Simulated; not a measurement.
An ordered 6-atom cell of Al2GaN3 on the zincblende lattice (I-4m2), relaxed with r2SCAN. It is tetragonal, I-4m2 (No. 119); conventional cell a = 3.123 Å, c = 13.209 Å, 10.74 Å³ an atom. Around Al lie 4 N at 1.89–1.90 Å; around N lie 4 Al at 1.90 Å; around N lie 2 Al at 1.89 Å and 2 Ga at 1.94 Å; around Ga lie 4 N at 1.94 Å.

3 runs of the program on this cell differ in the functional (and in the settings that go with it). Levels are in eV from each run's valence top; v1 is the last filled band, c1 the first empty one.

Run A, mean stress 0.0 GPa (compression positive):
```
point     v2     v1    c1    c2
    Γ   0.00   0.00  3.78  5.21
    X  -2.19  -2.16  3.82  5.81
    P  -2.41  -2.33  4.31  4.62
    N  -0.69  -0.46  6.66  7.91
```

Run B, mean stress -0.4 GPa (compression positive):
```
point     v2     v1    c1    c2
    Γ   0.00   0.00  4.56  5.88
    X  -2.31  -2.28  4.46  6.49
    P  -2.53  -2.47  4.96  5.28
    N  -0.73  -0.47  7.54  8.72
```

Run C, mean stress -0.5 GPa (compression positive):
```
point     v2     v1    c1    c2
    Γ   0.00   0.00  5.27  6.62
    X  -2.32  -2.29  5.19  7.24
    P  -2.55  -2.49  5.69  6.02
    N  -0.74  -0.47  8.29  9.47
```

Problem. Match the runs to r2SCAN, HSE06, PBE0.

Solution. A is r2SCAN, B is HSE06, C is PBE0. In order of the gap: r2SCAN 3.78, HSE06 4.46, PBE0 5.19 eV. The stress vanishes for r2SCAN, which relaxed the cell.

No spin polarisation. The prototype was imposed, so other structures may be more stable.

The stress of a hybrid is loosely converged in these runs.

Wall time of the runs with 6 atoms in the input: PBE band structure, 8.7 s; r2SCAN single point, 16 s; PBE relaxation, 41 s; r2SCAN relaxation, 57 s; PBE0 single point, 1.9 min; HSE06 single point, 2 min. They ran on 4 threads of Arm Neoverse V2. Launch command: `dft run input.yaml --threads 4 --pin off --max-ram 6451MiB --backend cpu --events-out ev --progress --plain --runs-dir out`. Each time covers all that its run computed. The hosts were shared with other jobs. The program was a development build.
